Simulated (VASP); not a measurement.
# ZnSnN2 (Pmc2_1) in VASP: single point with PBEsol

Aim: the single point of ZnSnN2 with PBEsol.

Everything below comes from runs of VASP 6.6.1. Logs are shortened: lines on timing, memory, paths and dates and some standing lists are left out, and cuts for length are marked.

**1. The crystal as given**

The structure is orthorhombic, space group Pmc2_1 (No. 26). The conventional cell has a = 3.409 Å, b = 5.892 Å, c = 5.541 Å, α = 90.00°, β = 90.00°, γ = 90.00°. Zn (site symmetry m) is surrounded by 4 N at 2.06 to 2.08 Å. Sn (site symmetry m) is surrounded by 4 N at 2.09 to 2.10 Å. N (site symmetry m) has 2 Zn at 2.06 to 2.08 Å and 2 Sn at 2.09 Å as nearest neighbours. N (site symmetry m) is surrounded by 2 Zn at 2.07 Å and 2 Sn at 2.10 Å.

The cell was built by a generator and needn't be a form met in nature.

**2. Single point, PBEsol**

Input file INCAR:

```
SYSTEM = ZnSnN2
PREC     = Accurate       ! precision mode
ENCUT    = 520            ! plane-wave cutoff, eV
EDIFF    = 1E-7           ! SCF threshold, eV
ISMEAR   = 0              ! smearing method
SIGMA    = 0.1            ! smearing width, eV
LREAL    = .False.        ! projectors in reciprocal space
LASPH    = .True.         ! aspherical terms in the spheres
NELM     = 60             ! most SCF steps
ALGO     = Normal         ! electronic algorithm
ISIF     = 2              ! what is computed and relaxed
LWAVE    = .False.        ! write WAVECAR
LCHARG   = .False.        ! write CHGCAR
GGA      = PS             ! functional
NBANDS   = 46             ! bands
KPAR     = 4
```

Input file KPOINTS:

```
Automatic mesh
0
Gamma
  10 6 6
  0 0 0
```

Input file POSCAR:

```
ZnSnN2
1.0
    3.4090800000      0.0000000000      0.0000000000
    0.0000000000      5.8915800000      0.0000000000
    0.0000000000      0.0000000000      5.5414200000
Zn Sn N
2 2 4
Direct
    0.0000000000      0.1679380000      0.4986160000
    0.0000000000      0.8320620000      0.9986160000
    0.5000000000      0.3286100000      0.9999220000
    0.5000000000      0.6713900000      0.4999220000
    0.0000000000      0.1611040000      0.8732090000
    0.5000000000      0.3337580000      0.3784300000
    0.5000000000      0.6662420000      0.8784300000
    0.0000000000      0.8388960000      0.3732090000
```

Potentials or basis: VASP PAW PBE potentials, release 64 (Zn, Sn_d, N).

On the command line:

```
$ cat potpaw_PBE.64/Zn/POTCAR potpaw_PBE.64/Sn_d/POTCAR potpaw_PBE.64/N/POTCAR > POTCAR
$ mpirun -np 4 vasp_std > vasp.out
```

OUTCAR:

```text
SYSTEM = ZnSnN2
   PREC = Accurate
   ENCUT = 520
   EDIFF = 1E-7
   ISMEAR = 0
   LREAL = .False.
   LASPH = .True.
   NELM = 60
   ISIF = 2
   GGA = PS

 ion  position               nearest neighbor table
   1  0.000  0.168  0.499-   8 2.06   6 2.07   6 2.07   5 2.08   3 3.38   3 3.38   4 3.39   4 3.39
                             3 3.39   3 3.39
   2  0.000  0.832  0.999-   5 2.06   7 2.07   7 2.07   8 2.08   4 3.38   4 3.38   3 3.39   3 3.39
                             4 3.39   4 3.39
   3  0.500  0.329  1.000-   5 2.09   5 2.09   6 2.10   7 2.10   1 3.38   1 3.38   2 3.39   2 3.39
                             1 3.39   1 3.39   4 3.43   4 3.43
   4  0.500  0.671  0.500-   8 2.09   8 2.09   7 2.10   6 2.10   2 3.38   2 3.38   1 3.39   1 3.39
                             2 3.39   2 3.39   3 3.43   3 3.43
   5  0.000  0.161  0.873-   2 2.06   1 2.08   3 2.09   3 2.09
   6  0.500  0.334  0.378-   1 2.07   1 2.07   3 2.10   4 2.10
   7  0.500  0.666  0.878-   2 2.07   2 2.07   4 2.10   3 2.10
   8  0.000  0.839  0.373-   1 2.06   2 2.08   4 2.09   4 2.09

  LATTYP: Found a simple orthorhombic cell.
 ALAT       =     3.4090800000
 B/A-ratio  =     1.6254884016
 C/A-ratio  =     1.7282023302

  Lattice vectors:

 A1 = (  -3.4090800000,   0.0000000000,   0.0000000000)
 A2 = (   0.0000000000,   0.0000000000,   5.5414200000)
 A3 = (   0.0000000000,   5.8915800000,   0.0000000000)

Analysis of symmetry for initial positions (statically):
=====================================================================
 Subroutine PRICEL returns:
 Original cell was already a primitive cell.

 Routine SETGRP: Setting up the symmetry group for a
 simple orthorhombic supercell.

 Subroutine GETGRP returns: Found  4 space group operations
 (whereof  2 operations were pure point group operations)
 out of a pool of  8 trial point group operations.

The static configuration has the point symmetry C_1h.
 The point group associated with its full space group is C_2v.

Analysis of symmetry for dynamics (positions and initial velocities):
=====================================================================
 Subroutine PRICEL returns:
 Original cell was already a primitive cell.

 Routine SETGRP: Setting up the symmetry group for a
 simple orthorhombic supercell.

 Subroutine GETGRP returns: Found  4 space group operations
 (whereof  2 operations were pure point group operations)
 out of a pool of  8 trial point group operations.

The dynamic configuration has the point symmetry C_1h.
 The point group associated with its full space group is C_2v.

[... 118 lines left out ...]
   POTIM  = 0.5000    time-step for ionic-motion
   TEBEG  =    0.0;   TEEND  =   0.0 temperature during run
   PSTRESS=    0.0 pullay stress
   NELECT =      72.0000    total number of electrons
   NUPDOWN=      -1.0000    fix difference up-down
   EMIN   =  10.00;   EMAX   =-10.00  energy-range for DOS
   EFERMI =   0.00;   METHOD = LEGACY
   ISMEAR =     0;   SIGMA  =   0.10  broadening in eV -4-tet -1-fermi 0-gaus
   EFERMI_NEDOS =   21; number of points for ismear=-14 and -15
   IALGO  =     38    algorithm
   IMIX   =      4    mixing-type and parameters
     AMIX     =   0.40;   BMIX     =  1.00
     AMIX_MAG =   1.60;   BMIX_MAG =  1.00
  volume/ion in A,a.u.               =      13.91        93.89
  Fermi-wavevector in a.u.,A,eV,Ry     =   1.415867  2.675600 27.275301  2.004678
  Thomas-Fermi vector in A             =   2.537260
   LORBIT       =      0    0 simple, 1 ext, 2 COOP (PROOUT), +10 PAW based schemes
   GGA     = PS    functional components
   LHFCALC =     F    Hartree Fock is set to
   AEXX    =    0.0000 exact exchange contribution
   IVDW    =     0    specifies the selected vdW correction
   LEPSILON=     F    determine dielectric tensor
   LRPA    =     F    only Hartree local field effects (RPA)
 non-spin polarized calculation
 Gauss-broadening in eV      SIGMA  =   0.10
  energy-cutoff  :      520.00
  volume of cell :      111.30
 maximum number of plane-waves:      3020
 NGX is ok and might be reduce to    28
   NGX = 13   NGY = 21   NGZ = 21

 number of electron      72.0000002 magnetization

 Free energy of the ion-electron system (eV)
  ---------------------------------------------------
  ext. energy  EPLUGINS =         0.00000000
  ---------------------------------------------------
  free energy    TOTEN  =       -46.39321206 eV

  energy without entropy =      -46.39253104  energy(sigma->0) =      -46.39287155

 E-fermi :   4.9967     XC(G=0): -11.1397

 val. band max:        4.9444949294   @ k =   0.0000   0.0000   0.0000
 cond. band min:       5.7807099871   @ k =   0.0000   0.1667   0.0000
 fundamental gap:      0.8362150577
 Fermi energy:         4.9967136685

 k-point     1 :       0.0000    0.0000    0.0000
  band No.  band energies     occupation
      1     -16.0235      2.00000
      2     -15.9854      2.00000
      3     -15.9328      2.00000
      4     -15.7899      2.00000
      5     -15.7897      2.00000
      6     -15.7866      2.00000
[... 1165 lines left out ...]
     45      12.9925      0.00000
     46      14.0586      0.00000

 [... further k-points ...]

------------------------ aborting loop because EDIFF is reached ----------------------------------------

  FORCE on cell =-STRESS in cart. coord.  units (eV):
  Direction    XX          YY          ZZ          XY          YZ          ZX
  --------------------------------------------------------------------------------------
  -------------------------------------------------------------------------------------
  Total       -3.6233639     -3.6190760     -3.6162136      0.0000000      0.0000000      0.0000000
  in kB      -52.1593892    -52.0976636    -52.0564580      0.0000000      0.0000000      0.0000000
  external PRESSURE =     -52.1045036 kB  Pullay stress =       0.0000000 kB

 VOLUME and BASIS-vectors are now :
 -----------------------------------------------------------------------------
  energy-cutoff  :      520.00
  volume of cell :      111.30
      direct lattice vectors                 reciprocal lattice vectors
     3.409080000  0.000000000  0.000000000     0.293334272  0.000000000  0.000000000
     0.000000000  5.891580000  0.000000000     0.000000000  0.169733756  0.000000000
     0.000000000  0.000000000  5.541420000     0.000000000  0.000000000  0.180459160

 POSITION                                       TOTAL-FORCE (eV/Angst)
 -----------------------------------------------------------------------------------
      0.00000      0.98942      2.76304         0.000000     -0.004160     -0.000547
      0.00000      4.90216      5.53375         0.000000      0.004160     -0.000547
      1.70454      1.93603      5.54099         0.000000      0.004448      0.000147
      1.70454      3.95555      2.77028         0.000000     -0.004448      0.000147
      0.00000      0.94916      4.83882         0.000000     -0.014737     -0.005236
      1.70454      1.96636      2.09704         0.000000     -0.011034      0.005636
      1.70454      3.92522      4.86775         0.000000      0.011034      0.005636
      0.00000      4.94242      2.06811         0.000000      0.014737     -0.005236
 -----------------------------------------------------------------------------------
    total drift:                                0.000000      0.000000      0.001263

  FREE ENERGIE OF THE ION-ELECTRON SYSTEM (eV)
  ---------------------------------------------------
  free  energy   TOTEN  =       -46.3932120640 eV

  energy  without entropy=      -46.3925310380  energy(sigma->0) =      -46.39287155
```

stdout:

```text
POSCAR found type information on POSCAR ZnSnN
 POSCAR found :  3 types and       8 ions
 scaLAPACK will be used
 -----------------------------------------------------------------------------
|                                                                             |
|                                                                             |
|     You enforced a specific xc type in the INCAR file but a different       |
|     I HOPE YOU KNOW WHAT YOU ARE DOING!                                     |
|                                                                             |
 -----------------------------------------------------------------------------

 LDA part: xc-table for (Slater+PW92), standard interpolation
 POSCAR, INCAR and KPOINTS ok, starting setup
 FFT: planning ... GRIDC
 FFT: planning ... GRID_SOFT
 FFT: planning ... GRID
 WAVECAR not read
 entering main loop
```

Wall time 69 s (4 MPI ranks of Intel Xeon 6975P-C (Granite Rapids), shared host); peak memory 0.5 GiB.

Results:

- Free energy: -46.3932 eV
- Pressure: -5.2 GPa
- Largest force: 0.016 eV/Å
- Band gap on the k mesh: none (metal or under the smearing width)

Forces in eV/Å, atoms in the order of the input:
```
Zn   0.000 -0.004 -0.001
Zn   0.000  0.004 -0.001
Sn   0.000  0.004  0.000
Sn   0.000 -0.004  0.000
N    0.000 -0.015 -0.005
N    0.000 -0.011  0.006
N    0.000  0.011  0.006
N    0.000  0.015 -0.005
```

Caveat: the PAW data sets were made with another functional, which shifts forces and pressure a little.
